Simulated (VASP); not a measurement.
# CrO2 (Fm-3m) in VASP: notebook, part 2 of 2

VASP 6.6.1. Earlier steps stand in the parts before.

### Step 3. Single point, PBEsol+U, collinear spin, random start

INCAR reads:

```
SYSTEM = CrO2
  PREC = Accurate
  ENCUT = 520
  EDIFF = 1E-7
  ISMEAR = 0
  SIGMA = 0.05
  LREAL = .FALSE.
  LASPH = .TRUE.
  NELM = 120
  ALGO = Normal
  ISIF = 2
  LWAVE = .FALSE.
  LCHARG = .FALSE.
  ISPIN = 2
  MAGMOM = -1.95 0 0
  LORBIT = 11
  LMAXMIX = 4
  LDAU = .TRUE.
  LDAUTYPE = 2
  LDAUL = 2 -1
  LDAUU = 5 0
  LDAUJ = 0 0
  LDAUPRINT = 1
  GGA = PS
  NBANDS = 23
```

KPOINTS reads:

```
Automatic mesh
0
G
  7 7 7
  0 0 0
```

POSCAR reads:

```
CrO2
1.0
    0.0000000000      2.3368421000      2.3368421000
    2.3368421000      0.0000000000      2.3368421000
    2.3368421000      2.3368421000      0.0000000000
Cr O
1 2
Direct
    0.0000000000      0.0000000000      0.0000000000
    0.2500000000      0.2500000000      0.2500000000
    0.7500000000      0.7500000000      0.7500000000
```

Potentials or basis: VASP PAW PBE potentials, release 64 (Cr_pv, O).

Run with:

```console
$ cat potpaw_PBE.64/Cr_pv/POTCAR potpaw_PBE.64/O/POTCAR > POTCAR
$ mpirun -np 1 vasp_std > vasp.out
```

Run time: 31 s. Hardware: 1 thread of Intel Xeon Platinum 8488C (Sapphire Rapids), shared host; peak memory 0.17 GiB.

Results (log left out):

```yaml
Free_energy: -21.9743 eV
Pressure: 7.3 GPa
Band_gap_on_the_k_mesh: 0.41 eV, direct
Net_moment: -2.00 μB per cell
Site_moments: Cr -2.48; O +0.24 μB
Valence_electrons_inside_the_program's_atomic_spheres: Cr 10.61; O 5.03
```

Levels at points of the mesh, in eV from the valence-band top:
Spin up:
```csv
k point,band 7,band 8,band 9,band 10,band 11,band 12,band 13,band 14,band 15,band 16
"(0.00, 0.00, 0.00)",-6.25,-6.25,-1.38,-1.38,-1.38,2.94,2.94,5.05,5.05,5.05
```
Spin down:
| k point | band 11 | band 12 | band 13 | band 14 | band 15 | band 16 |
| --- | --- | --- | --- | --- | --- | --- |
| (0.00, 0.00, 0.00) | -0.97 | -0.97 | -0.97 | 3.00 | 3.00 | 3.00 |

Eigenvalues of the final occupation matrices:
```tsv
site	spin	trace	eigenvalues
site 1 d	1	0.75	0.04 0.04 0.22 0.22 0.22
site 1 d	2	3.17	0.42 0.42 0.42 0.95 0.95
```

Caveat: the PAW data sets were made with another functional, which shifts forces and pressure a little; an odd mesh through Γ misses points on the zone boundary, where band edges often lie; a cell with one magnetic atom can't hold antiferromagnetic order, which such compounds often take. The state reached can hang on the start; a lower one may exist.

### Step 4. Single point, PBEsol+U, collinear spin, ferromagnetic start

INCAR reads:

```
PREC = Accurate ; ENCUT = 520
EDIFF = 1E-7 ; ISMEAR = 0
SIGMA = 0.05 ; LREAL = F
LASPH = T ; NELM = 120
ALGO = Fast ; ISIF = 2
LWAVE = F ; LCHARG = T
ISPIN = 2 ; MAGMOM = 3 0 0
LORBIT = 11 ; NUPDOWN = 4
LMAXMIX = 4 ; LDAU = T
LDAUTYPE = 2 ; LDAUL = 2 -1
LDAUU = 5 0 ; LDAUJ = 0 0
LDAUPRINT = 1 ; GGA = PS
LELF = T ; LVHAR = T
```

KPOINTS reads:

```
regular mesh
0
Gamma
  7 7 7
```

POSCAR is that of step 3.

Potentials or basis: VASP PAW PBE potentials, release 64 (Cr_pv, O).

Run with:

```console
$ cat potpaw_PBE.64/Cr_pv/POTCAR potpaw_PBE.64/O/POTCAR > POTCAR
$ mpirun -np 1 vasp_std > vasp.out
```

OUTCAR:

```text
PREC = Accurate
   ENCUT = 520
   EDIFF = 1E-7
   ISMEAR = 0
   LREAL = F
   LASPH = T
   NELM = 120
   ISIF = 2
   ISPIN = 2
   LORBIT = 11
   NUPDOWN = 4
   GGA = PS

 ion  position               nearest neighbor table
   1  0.000  0.000  0.000-   3 2.02   3 2.02   3 2.02   2 2.02   3 2.02   2 2.02   2 2.02   2 2.02

   2  0.250  0.250  0.250-   1 2.02   1 2.02   1 2.02   1 2.02
   3  0.750  0.750  0.750-   1 2.02   1 2.02   1 2.02   1 2.02

  LATTYP: Found a face centered cubic cell.
 ALAT       =     4.6736842000

  Lattice vectors:

 A1 = (   0.0000000000,   2.3368421000,   2.3368421000)
 A2 = (   2.3368421000,   0.0000000000,   2.3368421000)
 A3 = (   2.3368421000,   2.3368421000,   0.0000000000)

Analysis of symmetry for initial positions (statically):
=====================================================================
 Subroutine PRICEL returns:
 Original cell was already a primitive cell.

 Routine SETGRP: Setting up the symmetry group for a
 face centered cubic supercell.

[... 1067 lines left out ...]
     18      19.5558      0.00000

------------------------ aborting loop because EDIFF is reached ----------------------------------------

  FORCE on cell =-STRESS in cart. coord.  units (eV):
  Direction    XX          YY          ZZ          XY          YZ          ZX
  --------------------------------------------------------------------------------------
  -------------------------------------------------------------------------------------
  Total        6.1808483      6.1808483      6.1808483     -0.0000000      0.0000000     -0.0000000
  in kB      388.0079014    388.0079014    388.0079014     -0.0000000      0.0000000     -0.0000000
  external PRESSURE =     388.0079014 kB  Pullay stress =       0.0000000 kB

 VOLUME and BASIS-vectors are now :
 -----------------------------------------------------------------------------
  energy-cutoff  :      520.00
  volume of cell :       25.52
      direct lattice vectors                 reciprocal lattice vectors
     0.000000000  2.336842100  2.336842100    -0.213963964  0.213963964  0.213963964
     2.336842100  0.000000000  2.336842100     0.213963964 -0.213963964  0.213963964
     2.336842100  2.336842100  0.000000000     0.213963964  0.213963964 -0.213963964

 POSITION                                       TOTAL-FORCE (eV/Angst)
 -----------------------------------------------------------------------------------
      0.00000      0.00000      0.00000        -0.000000      0.000000     -0.000000
      1.16842      1.16842      1.16842         0.000000      0.000000     -0.000000
      3.50526      3.50526      3.50526        -0.000000     -0.000000      0.000000
 -----------------------------------------------------------------------------------
    total drift:                               -0.000000     -0.000000      0.000000

  FREE ENERGIE OF THE ION-ELECTRON SYSTEM (eV)
  ---------------------------------------------------
  free  energy   TOTEN  =       -19.5493112679 eV

  energy  without entropy=      -19.5448996586  energy(sigma->0) =      -19.54710546

 total charge

# of ion       s       p       d       tot
------------------------------------------
    1        0.290   6.362   4.106  10.757
    2        1.604   3.374   0.000   4.978
    3        1.604   3.374   0.000   4.978
--------------------------------------------------
tot          3.498  13.111   4.106  20.714

 magnetization (x)

# of ion       s       p       d       tot
------------------------------------------
    1        0.017   0.043   3.181   3.242
    2        0.017   0.278   0.000   0.295
    3        0.017   0.278   0.000   0.295
--------------------------------------------------
tot          0.052   0.599   3.181   3.832
```

stdout:

```text
POSCAR found type information on POSCAR CrO
 POSCAR found :  2 types and       3 ions
 scaLAPACK will be used
 -----------------------------------------------------------------------------
|                                                                             |
|                                                                             |
|     You enforced a specific xc type in the INCAR file but a different       |
|     I HOPE YOU KNOW WHAT YOU ARE DOING!                                     |
|                                                                             |
 -----------------------------------------------------------------------------

 LDA part: xc-table for (Slater+PW92), standard interpolation
 POSCAR, INCAR and KPOINTS ok, starting setup
 FFT: planning ... GRIDC
 FFT: planning ... GRID_SOFT
 FFT: planning ... GRID
 WAVECAR not read
 entering main loop
```

It took 29 s on 1 thread of Intel Xeon Platinum 8488C (Sapphire Rapids), shared host; peak memory 0.17 GiB.

Results:

* Free energy: -19.5493 eV
* Pressure: 38.8 GPa
* Net moment: 4.00 μB per cell
* Site moments: Cr +3.24; O +0.29 μB
* Valence electrons inside the program's atomic spheres: Cr 10.76; O 4.98

Eigenvalues of the final occupation matrices:
| site | spin | trace | eigenvalues |
| --- | --- | --- | --- |
| site 1 d | 1 | 3.66 | 0.59 0.59 0.59 0.95 0.95 |
| site 1 d | 2 | 0.47 | 0.04 0.04 0.13 0.13 0.13 |

Caveat: the pressure on the cell as given is tens of GPa; the PAW data sets were made with another functional, which shifts forces and pressure a little; the total moment is fixed, so each spin has its own Fermi level; a cell with one magnetic atom can't hold antiferromagnetic order, which such compounds often take.

### Step 5. Summary

```tsv
spin	fixed moment (μB)	gap on the mesh (eV)	pressure (GPa)	moment (μB)
collinear, zero start	-	none	-4.5	0.00
collinear, random start	-	0.41	7.3	2.00
collinear, ferromagnetic start	4	-	38.8	4.00
```

Alike in all rows: task single point; level PBEsol+U; potentials or basis VASP PAW PBE potentials, release 64 (Cr_pv, O); Cr d U = 5 eV; cell as given; k mesh 7 × 7 × 7; cutoff (eV) 520; smearing gaussian 0.05 eV.

Caveats: the PAW data sets were made with another functional, which shifts forces and pressure a little; a cell with one magnetic atom can't hold antiferromagnetic order, which such compounds often take (some runs); an odd mesh through Γ misses points on the zone boundary, where band edges often lie (some runs); the pressure on the cell as given is tens of GPa (some runs); the total moment is fixed, so each spin has its own Fermi level (some runs).

Total energies depend on the potentials used, so only differences within one code and one set of settings carry meaning.
